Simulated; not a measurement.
All numbers below come from an electronic-structure code, DFT PBE, scalar-relativistic, plane waves, PAW. Settings: cutoff 420 eV, Γ-centred meshes spaced at most about 0.3 Å⁻¹, and about 0.25 Å⁻¹ or finer for metals (2π included), Gaussian smearing. No spin polarisation.

Temperature and zero-point effects are left out.

Two forms of Si₂GeC₃ were relaxed alike.

1.

```yaml
crystal:
  lattice:
    - [3.14359, 0.00000, 0.00000]
    - [-1.57179, 2.72242, 0.00000]
    - [0.00000, 0.00000, 15.50788]
  atoms:
    - { symbol: Si, position: [0.33333, 0.66667, 0.33332] }
    - { symbol: Si, position: [0.33333, 0.66667, 0.67036] }
    - { symbol: Si, position: [0.66667, 0.33333, 0.17036] }
    - { symbol: Si, position: [0.66667, 0.33333, 0.83332] }
    - { symbol: Ge, position: [0.33333, 0.66667, 0.00131] }
    - { symbol: Ge, position: [0.66667, 0.33333, 0.50131] }
    - { symbol: C, position: [0.33333, 0.66667, 0.13097] }
    - { symbol: C, position: [0.33333, 0.66667, 0.45557] }
    - { symbol: C, position: [0.33333, 0.66667, 0.79346] }
    - { symbol: C, position: [0.66667, 0.33333, 0.29346] }
    - { symbol: C, position: [0.66667, 0.33333, 0.63097] }
    - { symbol: C, position: [0.66667, 0.33333, 0.95557] }
```

2.

```yaml
crystal:
  lattice:
    - [2.94915, 0.00000, 0.00000]
    - [-1.47457, 2.55404, 0.00000]
    - [0.00000, 0.00000, 7.24306]
  atoms:
    - { symbol: Si, position: [0.33333, 0.66667, 0.66271] }
    - { symbol: Si, position: [0.66667, 0.33333, 0.33729] }
    - { symbol: Ge, position: [0.00000, 0.00000, 0.00000] }
    - { symbol: C, position: [0.33333, 0.66667, 0.18173] }
    - { symbol: C, position: [0.66667, 0.33333, 0.81827] }
    - { symbol: C, position: [0.00000, 0.00000, 0.50000] }
```

**Question.** Which would you expect to be lower, and how large is the difference?

**Answer.** Cell 1 is lower, by 0.79 eV/atom. Cell 1 has Si and Ge ordered on wurtzite sites, space group P6_3mc (No. 186), 11.1 Å³/atom and a gap of 2.26 eV on its mesh; cell 2 has Si and Ge ordered on rock salt sites, space group P-3m1 (No. 164), 9.1 Å³/atom and no gap. Counting C atoms around Ge and Si (those within 1.25 times the shortest such distance or 1.15 times the sum of covalent radii), cell 1 has Si 4, Ge 4 and cell 2 has Si 6, Ge 6. The lower one is the more open, so pressure narrows the difference. Even the lower one lies +0.03 eV/atom against the reference forms of the elements (uncorrected), so neither is stable at this level. In cell 1, Si on its first site is surrounded by 4 C at 1.90–1.92 Å; Ge is surrounded by 4 C at 1.95–2.01 Å; C on its first site is surrounded by 3 Si at 1.92 Å and 1 Ge at 2.01 Å; 3 more sites not described. In cell 2, Si is surrounded by 6 C at 2.04–2.07 Å; Ge is surrounded by 6 C at 2.15 Å; around C on a site of symmetry 3m lie 3 Si at 2.04 Å and 3 Ge at 2.15 Å; 1 more site not described. Both come from invented guesses. The lowest form computed isn't among them: it has Si and Ge ordered on wurtzite sites, space group Cmc2_1 (No. 36), 11.0 Å³/atom and lies 17 meV/atom below the best shown.

Kohn–Sham gaps at this level usually fall short of measured ones. Cells relaxed within their symmetry can be saddle points. Some candidate types were left out of the draw beforehand, so a known form may be missing.
